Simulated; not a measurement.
**An added P started as a split pair with a P atom in zincblende GaP, 65 atoms, charge −3**

Method: DFT, PBEsol, PAW, plane waves.

Command:

```sh
dft run in.yaml --threads 8 --pin off --max-ram 118750MiB --runs-dir r --events-out ev --progress --plain --backend cuda --devices 0, --max-vram 170GiB
```

The input less its lattice and atoms (starting moments on atoms near the defect: 2 μB in all):

```yaml
crystal:
  symmetry: { detect: false }
kpoints:
  mp_grid: { grid: [1, 1, 1], shift: [0.25, 0.25, 0.25] }
hamiltonian:
  xc: pbesol
total_charge: -3
magnetization:
  spin_polarized: true
scf:
  occupations: { method: fermi_dirac, width: 0.01 }
relax:
  f_tol: 0.03
  max_steps: 80
  escape_saddle: false
  adjacent_minimum: "off"
output:
  forces: true
  eigenvalues: true
  populations: true
  charged_corrections: { epsilon: 11.1 }
```

Start:

```
Ga P
1.0
    10.87698    0.00000    0.00000
     0.00000   10.87698    0.00000
     0.00000    0.00000   10.87698
Ga P
32 33
Cartesian
  10.8702 10.8710 10.8357
  10.8180 10.8560 5.4508
  10.8761 5.4530 0.0283
  0.0504 5.4370 5.4272
  5.4443 0.0171 10.8761
  5.4598 0.0008 5.4268
  5.4344 5.4254 0.0109
  5.4738 5.4235 5.4659
  2.7367 2.7398 0.0449
  2.7388 2.7062 5.4452
  2.6973 8.1538 10.8495
  2.7203 8.1245 5.4492
  8.1635 2.7437 10.8764
  8.1468 2.7457 5.4419
  8.1587 8.1181 10.8624
  8.1767 8.1676 5.4424
  2.7402 0.0390 2.7427
  2.7155 0.0291 8.1503
  2.7201 5.4357 2.7205
  2.7329 5.4790 8.1305
  8.1571 0.0088 2.7244
  8.1246 0.0284 8.1561
  8.1336 5.4001 2.7548
  8.1712 5.4185 8.1609
  10.8632 2.7131 2.7168
  10.8579 2.7240 8.1687
  10.8688 8.1829 2.7500
  10.8495 8.1372 8.1516
  5.4464 2.7192 2.7234
  5.3979 2.7432 8.1303
  5.4754 8.1720 2.7079
  5.4174 8.1337 8.1613
  1.3872 1.3861 1.3538
  1.3614 1.3670 6.7973
  1.3321 6.7990 1.3242
  1.3341 6.8391 6.7921
  6.8082 1.3572 1.3645
  6.7935 1.3555 6.7590
  6.7554 6.8139 1.3498
  5.9708 5.9567 6.8211
  4.0452 4.0838 1.3732
  4.0752 4.0572 6.7673
  4.0449 9.5093 1.3060
  4.0947 9.5140 6.8221
  9.4953 4.0807 1.3616
  9.5034 4.0721 6.8133
  9.5173 9.5275 1.3696
  9.5059 9.5015 6.8111
  4.0632 1.3548 4.0499
  4.0910 1.3685 9.5183
  4.0628 6.8029 4.1099
  4.0681 6.7808 9.5414
  9.5139 1.3594 4.0674
  9.5258 1.3630 9.5242
  9.4874 6.7487 4.0804
  9.5304 6.8196 9.5324
  1.3298 4.0660 4.0790
  1.3608 4.0739 9.5241
  1.3471 9.5102 4.0882
  1.4002 9.5242 9.5144
  6.7950 4.0898 4.0794
  6.7678 4.0925 9.5296
  6.7824 9.5316 4.0896
  6.7805 9.5530 9.5263
  7.5854 7.6317 6.7766
```

Steps:

| step | energy less the first (eV) | largest force component (eV/Å) |
| --- | --- | --- |
| start | 0.000 | 34.601 |
| 1 | -13.963 | 9.065 |
| 2 | -16.786 | 2.634 |
| 3 | -17.162 | 1.068 |
| 4 | -17.245 | 0.230 |
| 5 | -17.266 | 0.076 |
| 6 | -17.269 | 0.163 |
| 7 | -17.273 | 0.070 |
| 8 | -17.276 | 0.070 |
| 9 | -17.277 | 0.024 |

A structure on the way, about -16.79 eV from the start:

```
Ga P
1.0
    10.87698    0.00000    0.00000
     0.00000   10.87698    0.00000
     0.00000    0.00000   10.87698
Ga P
32 33
Direct
  0.99877 0.99906 0.99732
  0.00204 0.00334 0.49790
  0.00100 0.50039 0.00285
  0.00081 0.50064 0.49886
  0.49883 0.00151 0.00175
  0.50153 0.99892 0.49936
  0.49896 0.49896 0.99880
  0.49057 0.49047 0.48883
  0.24987 0.25093 0.00016
  0.24567 0.24510 0.49864
  0.24719 0.74969 0.00071
  0.25009 0.74875 0.49973
  0.74941 0.24876 0.00191
  0.74880 0.25109 0.49967
  0.74988 0.74900 0.99790
  0.76036 0.76023 0.48383
  0.24964 0.00198 0.24991
  0.24975 0.99975 0.75002
  0.25006 0.49986 0.24906
  0.25115 0.50105 0.74883
  0.75015 0.00162 0.24785
  0.74797 0.99833 0.74873
  0.74949 0.49927 0.24920
  0.75226 0.49649 0.75062
  0.99972 0.24965 0.24939
  0.99815 0.25034 0.75071
  0.00043 0.75191 0.24873
  0.99633 0.74961 0.74800
  0.49901 0.24978 0.24979
  0.49729 0.25189 0.74859
  0.50092 0.75124 0.24684
  0.49667 0.75147 0.75005
  0.12482 0.12590 0.12386
  0.12402 0.12456 0.62822
  0.12454 0.62554 0.12628
  0.12432 0.62619 0.62552
  0.62424 0.12558 0.12675
  0.62462 0.12569 0.62500
  0.62436 0.62498 0.12376
  0.55683 0.55473 0.65654
  0.37455 0.37530 0.12509
  0.36599 0.36681 0.62147
  0.37232 0.87568 0.12452
  0.37493 0.87583 0.62461
  0.87459 0.37433 0.12543
  0.87549 0.37496 0.62450
  0.87460 0.87568 0.12466
  0.88073 0.88174 0.62092
  0.37498 0.12371 0.37498
  0.37498 0.12583 0.87544
  0.37396 0.62694 0.37206
  0.37200 0.62653 0.87878
  0.87449 0.12643 0.37447
  0.87340 0.12442 0.87477
  0.87768 0.62455 0.37014
  0.87669 0.62346 0.87778
  0.12388 0.37549 0.37466
  0.12446 0.37586 0.87527
  0.12588 0.87519 0.37489
  0.12444 0.87395 0.87431
  0.62532 0.37493 0.37202
  0.62585 0.37213 0.87875
  0.62504 0.87892 0.36980
  0.62216 0.87727 0.87840
  0.69491 0.69689 0.65256
```

End:

```
Ga P
1.0
    10.87698    0.00000    0.00000
     0.00000   10.87698    0.00000
     0.00000    0.00000   10.87698
Ga P
32 33
Direct
  0.99903 0.99965 0.99609
  0.01064 0.01168 0.49552
  0.99691 0.50137 0.00127
  0.99871 0.50178 0.49967
  0.49999 0.99854 0.00258
  0.50088 0.99960 0.49942
  0.49783 0.49917 0.99844
  0.49276 0.49297 0.49387
  0.24857 0.24936 0.99771
  0.24857 0.24913 0.50011
  0.24223 0.74935 0.00330
  0.24727 0.75006 0.49788
  0.74931 0.24234 0.00419
  0.74959 0.24756 0.49777
  0.74703 0.74754 0.99566
  0.76758 0.76860 0.47530
  0.24982 0.00096 0.24819
  0.24864 0.99782 0.75009
  0.24933 0.49974 0.24968
  0.24885 0.50014 0.75032
  0.75116 0.00086 0.24493
  0.74875 0.99303 0.74351
  0.74982 0.50009 0.24673
  0.74947 0.48286 0.75584
  0.00012 0.25044 0.24805
  0.99776 0.24930 0.75004
  0.00042 0.75150 0.24511
  0.99162 0.74916 0.74270
  0.49870 0.25033 0.24973
  0.49882 0.24856 0.75024
  0.49910 0.75017 0.24675
  0.48642 0.75161 0.75404
  0.12374 0.12430 0.12355
  0.12838 0.12861 0.62952
  0.12321 0.62400 0.12765
  0.12391 0.62510 0.62507
  0.62342 0.12407 0.12844
  0.62461 0.12427 0.62500
  0.62355 0.62406 0.12402
  0.57312 0.57161 0.67207
  0.37349 0.37453 0.12535
  0.37010 0.37073 0.62473
  0.37193 0.87464 0.12479
  0.37245 0.87589 0.62290
  0.87420 0.37311 0.12460
  0.87521 0.37276 0.62300
  0.87368 0.87401 0.12108
  0.88840 0.88966 0.61452
  0.37448 0.12470 0.37577
  0.37447 0.12238 0.87624
  0.37458 0.62647 0.37434
  0.36563 0.62544 0.88412
  0.87645 0.12542 0.37253
  0.87155 0.12192 0.87307
  0.87995 0.62437 0.36767
  0.87232 0.62032 0.87350
  0.12388 0.37522 0.37581
  0.12217 0.37579 0.87604
  0.12494 0.87717 0.37280
  0.12080 0.87174 0.87285
  0.62622 0.37519 0.37402
  0.62337 0.36440 0.88585
  0.62354 0.88073 0.36725
  0.62001 0.87485 0.87553
  0.71040 0.71429 0.66233
```

The run converged.

Time: 13 s of wall time on one NVIDIA GB200 with 8 processor threads, on a host shared with other runs; peak host memory 2 GiB.

(1) How much energy did the relaxation gain, and which atom moved most?

The moment started at 2 μB and ended at 0.0 μB; no other spin state is shown. The program warned that the state may not be the lowest. The one k point has no symmetry partners, which can distort the end along one axis.

## Answers

(1) 17.28 eV in 9 steps, from a start with small random displacements (neighbours that lie too close to an added atom are first pushed off); atom 40 (P) moved 0.61 Å, the median atom 0.06 Å (drift of the whole cell removed).
